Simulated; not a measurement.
input.yaml

```yaml
crystal:
  lattice:
    - [-1.5921723362, 1.5921723362, 1.5921723362]
    - [1.5921723362, -1.5921723362, 1.5921723362]
    - [1.5921723362, 1.5921723362, -1.5921723362]
  atoms:
    - { symbol: W, position: [0.0, 0.0, 0.0] }
hamiltonian:
  xc: pbe
  pseudopotentials:
    kind: paw
    paw:
      W: "pseudopotentials/W.paw"
basis:
  ecutwfc: 420
  fft_grid_basis: typed
kpoints:
  mp_grid: { grid: [14, 14, 14], shift: [0, 0, 0] }
magnetization:
  spin_polarized: false
scf:
  occupations: { method: gaussian, width: 0.6 }
  lower_state_search: "off"
output:
  stress: true
```

and its output:

```
Engine: dft, x86_64-unknown-linux-gnu
Pseudopotentials: kind: paw
Pseudopotential: W, paw, valence charge 14, recommended cutoff 420 eV (normal) 
Functional definition: PBE
  parameter kappa = 0.804
  parameter beta = 0.06672455060314922
  exchange = pbe_x(kappa = kappa, mu = beta*pi^2/3)
  correlation = pbe_c(beta = beta)
Crystal: 1 atoms, lattice volume = 16.145 Å³
Basis set: ecut = 420 eV, 321 PW (Γ)
Bands: 11, of which v1, the nominal top of the filled ones, is band 7 counted from 1 (6 counted from 0)
Symmetry: 48 space group operations
Space group: Im-3m (ITA 229), of the structure as read, at distance tolerance 2.5e-5 Å
k-points: 104 of 2744
Non-local potential: W, projectors of the file, l = 0: 3, l = 1: 2, l = 2: 2, l = 3: 1
PAW form: soft (Blöchl's): semilocal exchange-correlation on the pseudo side does not see the compensation charge
PAW one-centre angular grid: W, 590 points (default); XC on 64 Gauss nodes
Initial density: superposition of atomic densities (neutral atoms: chi_scale 0, normalization atom), corrected by the library's trained network
Initial wavefunctions: pseudopotential atomic-orbital guess
Functional: x = pbe(κ = 0.804, μ = 0.2195149727645171), c = pbe(β = 0.06672455060314922)
SCF iter   1: F=—  HF=-10384.864676 eV  |F-HF|=—  |Δ(HF+E_count)|=         —  Δρ=1.76e-3  dr2=2.72e-4  ethr=1.77e-3  ⟨swp⟩=5.0  Hψ=5871  notcnv=0
SCF iter   2: F=—  HF=-10384.864344 eV  |F-HF|=—  |Δ(HF+E_count)|=   3.32e-4  Δρ=7.94e-4  dr2=3.79e-5  ethr=1.94e-6  ⟨swp⟩=2.6  Hψ=2648  notcnv=0
SCF iter   3: F=—  HF=-10384.864374 eV  |F-HF|=—  |Δ(HF+E_count)|=   3.01e-5  Δρ=1.58e-4  dr2=1.44e-6  ethr=2.71e-7  ⟨swp⟩=2.0  Hψ=1679  notcnv=0
SCF iter   4: F=—  HF=-10384.864376 eV  |F-HF|=—  |Δ(HF+E_count)|=   1.38e-6  Δρ=6.28e-5  dr2=5.31e-7  ethr=1.03e-8  ⟨swp⟩=2.2  Hψ=1872  notcnv=0
iter 5 did not close the SCF: its close was put off for the readings that it lacked (scf_convergence_deferred on its scf_iter line)
SCF iter   5: F=-10384.864376 eV  HF=-10384.864376 eV  |F-HF|=1.70e-8  |Δ(HF+E_count)|=   2.27e-7  Δρ=1.28e-5  dr2=2.14e-8  ethr=3.79e-9  ⟨swp⟩=2.1  Hψ=1698  notcnv=0
SCF iter   6: F=-10384.864376 eV  HF=-10384.864376 eV  |F-HF|=8.37e-11  |Δ(HF+E_count)|=   8.98e-9  Δρ=8.68e-7  dr2=1.06e-10  ethr=1.53e-10  ⟨swp⟩=2.0  Hψ=3991  notcnv=0
SCF 1 converged in 6 iterations: F = -10384.864376 eV  dr2 = 1.06e-10
SCF converged after 6 iterations
Free energy (F): -10384.864376 eV
Harris-Foulkes:  -10384.864376 eV  (|F-HF|=8.37e-11)
Internal energy: -10384.773265 eV  (E = F + TS)
E sigma→0 (E₀):  -10384.818820 eV
Entropy (-TS):   -0.091111 eV (-91.111 meV/atom)
Fermi energy:    22.129472 eV
--- Per-component energies (eV) ---
  E_band       = -87.546881
  E_kinetic    = 449.524512
  E_local      = -611.423513  (includes V_loc(G=0)·N_el)
  E_nonlocal   = 0.334693
  E_hartree    = 218.759017
  E_xc         = -266.812871
  E_vxc        = -238.622439  (∫ρ·V_xc dr)
  E_paw        = -8562.402547  (= ΣΔE_a)
  E_vpaw       = -124.877809  (= ΣTr[D̂ρ^β])
  E_aug_tail   = -0.000064  (compensation charges beyond the density's cutoff)
  E_ewald      = -1612.752492
  E_smearing   = -0.091111  (= −TS)
  E_closure    = 0.000000  (closes the sum)
  Σ components = -10384.864376   (vs F -10384.864376, Δ=0.00e0)
--- Stress (GPa, compression-positive) ---
        0.051470      -0.000000       0.000000
       -0.000000       0.051470      -0.000000
        0.000000       0.000000       0.051470
  P = ⅓ Tr σ = 0.0515 GPa (0.515 kbar)
```

Command:

```sh
dft run input.yaml --threads 1 --pin off --max-ram 3584MiB --backend cpu --events-out ev --progress --plain --runs-dir out
```

On 1 thread of Intel(R) Xeon(R) Platinum 8259CL CPU @ 2.50GHz (Skylake/Cascade Lake) (shared host) this took about 1.4 s of wall time and 1.4 s of CPU time.
